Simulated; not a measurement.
Level of theory: DFT PBE, scalar-relativistic, plane waves, PAW. Settings: cutoff 420 eV, Γ-centred meshes spaced at most about 0.3 Å⁻¹, and about 0.25 Å⁻¹ or finer for metals (2π included), Gaussian smearing. No spin polarisation.

These are static total energies at zero pressure.

**Question.** Order these relaxed structures of Sn₂Te₃O by energy, lowest first, with the energy over the lowest of them.
A.

```cif
data_structure
_symmetry_space_group_name_H-M 'R-3m:H'
_symmetry_Int_Tables_number 166
_cell_length_a 6.4176
_cell_length_b 6.4176
_cell_length_c 15.0387
_cell_angle_alpha 90.000
_cell_angle_beta 90.000
_cell_angle_gamma 120.000
_cell_volume 536.39
loop_
_atom_site_label
_atom_site_type_symbol
_atom_site_symmetry_multiplicity
_atom_site_Wyckoff_symbol
_atom_site_fract_x
_atom_site_fract_y
_atom_site_fract_z
_atom_site_occupancy
Sn1 Sn 6 c 0.33333 0.66667 0.80076 1
Te1 Te 9 e 0.16667 0.33333 0.33333 1
O1 O 3 a 0.00000 0.00000 0.00000 1
```

B.

```cif
data_structure
_symmetry_space_group_name_H-M 'I4/mmm'
_symmetry_Int_Tables_number 139
_cell_length_a 6.1617
_cell_length_b 6.1617
_cell_length_c 10.1957
_cell_angle_alpha 90.000
_cell_angle_beta 90.000
_cell_angle_gamma 90.000
_cell_volume 387.10
loop_
_atom_site_label
_atom_site_type_symbol
_atom_site_symmetry_multiplicity
_atom_site_Wyckoff_symbol
_atom_site_fract_x
_atom_site_fract_y
_atom_site_fract_z
_atom_site_occupancy
Sn1 Sn 4 d 0.00000 0.50000 0.25000 1
Te1 Te 4 e 0.50000 0.50000 0.19455 1
Te2 Te 2 a 0.00000 0.00000 0.00000 1
O1 O 2 b 0.50000 0.50000 0.00000 1
```

C.

```cif
data_structure
_symmetry_space_group_name_H-M 'P6/mmm'
_symmetry_Int_Tables_number 191
_cell_length_a 5.9480
_cell_length_b 5.9480
_cell_length_c 5.9472
_cell_angle_alpha 90.000
_cell_angle_beta 90.000
_cell_angle_gamma 120.000
_cell_volume 182.21
loop_
_atom_site_label
_atom_site_type_symbol
_atom_site_symmetry_multiplicity
_atom_site_Wyckoff_symbol
_atom_site_fract_x
_atom_site_fract_y
_atom_site_fract_z
_atom_site_occupancy
Sn1 Sn 2 c 0.66667 0.33333 0.00000 1
Te1 Te 3 g 0.00000 0.50000 0.50000 1
O1 O 1 a 0.00000 0.00000 0.00000 1
```

**Answer.** A (0 meV/atom), B (32 meV/atom), C (505 meV/atom). Forms: A R-3m; B I4/mmm; C P6/mmm. C holds Te–Te nets (shortest 2.97 Å) (bonds between like non-metal atoms; other contacts aren't counted). All come from invented guesses. The lowest form computed isn't among them: it has space group P4mm (No. 99), 30.7 Å³/atom and lies 187 meV/atom below the best shown.

No dispersion correction is applied, so the spacing and binding between layers, chains or molecules are poorly described (R-3m), and this can change margins and order among such cells. These runs have no spin–orbit coupling, which can matter for Te. O stands nearly free of neighbours here, and without spin polarisation the energy of such atoms comes out too high. Cells relaxed within their symmetry can be saddle points. Some structure types and database cells were kept out of the candidates from the start, so a known form may be missing.
